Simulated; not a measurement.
Method: DFT PBE, scalar-relativistic, plane waves, PAW. All cells share a 420 eV cutoff and Γ-centred k meshes spaced at most about 0.3 Å⁻¹ (about 0.25 or finer for metals, 2π included). No spin polarisation.

Each guess is relaxed in cell and atoms at zero pressure, on a coarse mesh first where it starts far from rest and then on a converged one. The steps can't lower the symmetry of the start, but it can rise. Energies are static (0 K, no zero-point motion).

Two unrelaxed guesses for Ga₂B:

Guess 1.

```cif
data_structure
_symmetry_space_group_name_H-M 'Fmmm'
_symmetry_Int_Tables_number 69
_cell_length_a 4.0462
_cell_length_b 4.1483
_cell_length_c 7.0824
_cell_angle_alpha 90.000
_cell_angle_beta 90.000
_cell_angle_gamma 90.000
_cell_volume 118.88
loop_
_atom_site_label
_atom_site_type_symbol
_atom_site_symmetry_multiplicity
_atom_site_Wyckoff_symbol
_atom_site_fract_x
_atom_site_fract_y
_atom_site_fract_z
_atom_site_occupancy
Ga1 Ga 8 d 0.25000 0.00000 0.25000 1
B1 B 4 b 0.50000 0.00000 0.00000 1
```

Guess 2.

```cif
data_structure
_symmetry_space_group_name_H-M 'P6/mmm'
_symmetry_Int_Tables_number 191
_cell_length_a 3.2809
_cell_length_b 3.2809
_cell_length_c 4.6323
_cell_angle_alpha 90.000
_cell_angle_beta 90.000
_cell_angle_gamma 120.000
_cell_volume 43.18
loop_
_atom_site_label
_atom_site_type_symbol
_atom_site_symmetry_multiplicity
_atom_site_Wyckoff_symbol
_atom_site_fract_x
_atom_site_fract_y
_atom_site_fract_z
_atom_site_occupancy
Ga1 Ga 2 d 0.33333 0.66667 0.50000 1
B1 B 1 b 0.00000 0.00000 0.50000 1
```

Problem. Do they relax into the same structure? If not, which is lower?

Solution. No. Guess 1 ends lower, by 234 meV/atom. Guess 1: Fmmm at 9.9 Å³/atom → I4/mmm at 16.5 Å³/atom; Guess 2: P6/mmm at 14.4 Å³/atom → P6/mmm at 14.8 Å³/atom. Counting B atoms around Ga (those within 1.25 times the shortest such distance or 1.15 times the sum of covalent radii; the shortest distance is added where it is long for a bond), the end of guess 1 has Ga 2 and the end of guess 2 has Ga 3 from 2.6 Å. End of guess 1. Conventional cell: a = 4.212 Å, c = 5.569 Å. Ga has 2 B at 2.11 Å; B is surrounded by 4 Ga at 2.11 Å. End of guess 2. Conventional cell: a = 4.418 Å, c = 2.628 Å. Ga has 5 Ga at 2.55–2.63 Å and 3 B at 2.55 Å; B is surrounded by 6 Ga at 2.55 Å and 2 B at 2.63 Å.

Ends held by symmetry can be saddle points. Neither end is the lowest form computed: that has the anti-cadmium iodide type, space group P-3m1 (No. 164) and lies 265 meV/atom below the better end. Even the lowest of the cells shown lies +0.72 eV/atom against the elements. Some structure types and database cells were kept out of the candidates from the start, so a known form may be missing.
